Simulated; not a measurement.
Theory: DFT PBE, scalar-relativistic, plane waves, PAW. Settings: cutoff 420 eV, Γ-centred meshes spaced at most about 0.3 Å⁻¹, and about 0.25 Å⁻¹ or finer for metals (2π included), Gaussian smearing. No spin polarisation.

These are static total energies at zero pressure.

Problem. Order these relaxed structures of LuF by energy, lowest first, with the energy over the lowest of them.
1.

```
CELL_PARAMETERS angstrom
1.82386 1.05300 6.38712
-1.82386 1.05300 6.38712
0.00000 -2.10601 6.38712
ATOMIC_POSITIONS crystal
Lu 0.23755 0.23755 0.23755
Lu 0.76245 0.76245 0.76245
F 0.62823 0.62823 0.62823
F 0.37177 0.37177 0.37177
```

2.

```
CELL_PARAMETERS angstrom
3.66570 0.00000 0.00000
0.00000 5.10538 0.00000
0.00000 0.00000 7.86760
ATOMIC_POSITIONS crystal
Lu 0.00000 0.00000 0.83074
Lu 0.50000 0.50000 0.16926
Lu 0.00000 0.00000 0.39906
Lu 0.50000 0.50000 0.60094
F 0.00000 0.24914 0.11822
F 0.00000 0.75086 0.11822
F 0.50000 0.74914 0.88178
F 0.50000 0.25086 0.88178
```

3.

```
CELL_PARAMETERS angstrom
3.58435 0.00000 0.00000
-1.79217 3.10414 0.00000
0.00000 0.00000 4.27665
ATOMIC_POSITIONS crystal
Lu 0.00000 0.00000 0.50000
F 0.00000 0.00000 0.00000
```

Solution. 2 (0 meV/atom), 1 (90 meV/atom), 3 (122 meV/atom). Forms: cell 2 Pmmn; cell 1 R-3m; cell 3 P6/mmm. Counting F atoms around Lu (those within 1.25 times the shortest such distance or 1.15 times the sum of covalent radii, 1.27 where that leaves under three; a plus sign parts nearer from farther groups; a slash parts the counts of unlike sites): cell 2 has Lu 2/4+2; cell 1 has Lu 4; cell 3 has Lu 2. All come from invented guesses.

Cells relaxed within their symmetry can be saddle points. Some candidate types were left out of the draw beforehand, so a known form may be missing.
